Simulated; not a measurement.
The elements of this relaxed trial crystal are hidden behind letters.

```
lattice vectors (Å)
   5.7637    0.0000    0.0000
  -2.8818    4.9915    0.0000
   0.0000    0.0000    4.3010
fractional positions
X 0.0000 0.0000 0.5000
Z 0.6402 0.0000 0.0000
Z 0.0000 0.6402 0.0000
Z 0.3598 0.3598 0.0000
Z 0.3333 0.6667 0.5000
Z 0.6667 0.3333 0.5000
Q 0.0000 0.0000 0.0000
```

The calculation used DFT PBE, scalar-relativistic, plane waves, PAW. The final run on the 7-atom cell used 420 eV, a Γ-centred 6×6×8 mesh, 0.10 eV smearing and no spin polarisation.

* Space group: P-62m (No. 189)
* Conventional cell: a = 5.764 Å, c = 4.301 Å
* Volume per atom: 17.68 Å³
* Density: 5.39 g/cm³
* Energy over the elements: +0.20 eV/atom
* Gap on the 6×6×8 mesh of the 7-atom cell: 0 eV (a metal)

Energies are uncorrected and count from the elements' standard states at the same level.

Problem. X is an s-block element of period 3, Z is a p-block element of period 4 and Q is a p-block element of period 2. Which elements are they?

Solution. X = Mg, Z = Ge, Q = N, so the formula is MgGe5N. Density times volume gives a mean mass of 5.39 × 17.68/1.6605 = 57.4 u per atom, and this set has 57.4 u. Around Mg lie 2 N at 2.15 Å, 6 Ge at 2.99 Å and 6 Ge at 3.33 Å; around Ge on a site of symmetry m2m lie 1 N at 2.07 Å and 4 Ge at 2.84 Å; N is surrounded by 3 Ge at 2.07 Å and 2 Mg at 2.15 Å; 1 more site not described. Other sets within the hints have nearly the same mass, so mass alone doesn't settle it; this one was computed.

Symmetry constrained the relaxation, so the result can be a saddle point. Another cell of the same search, in P-6m2, lies 80 meV/atom lower, so this cell isn't the stable form at this level.

Timing: 4 of the runs behind this (PBE cell relaxation; inputs of 7 atoms) took 86 s to 4.2 min of wall time each, on one thread of Arm Neoverse V1. Launch command: `dft run input.yaml --threads 1 --pin off --max-ram 2560MiB --backend cpu --events-out ev --progress --plain --runs-dir out`. The hosts were shared, so the times are rough. The program was a development build.
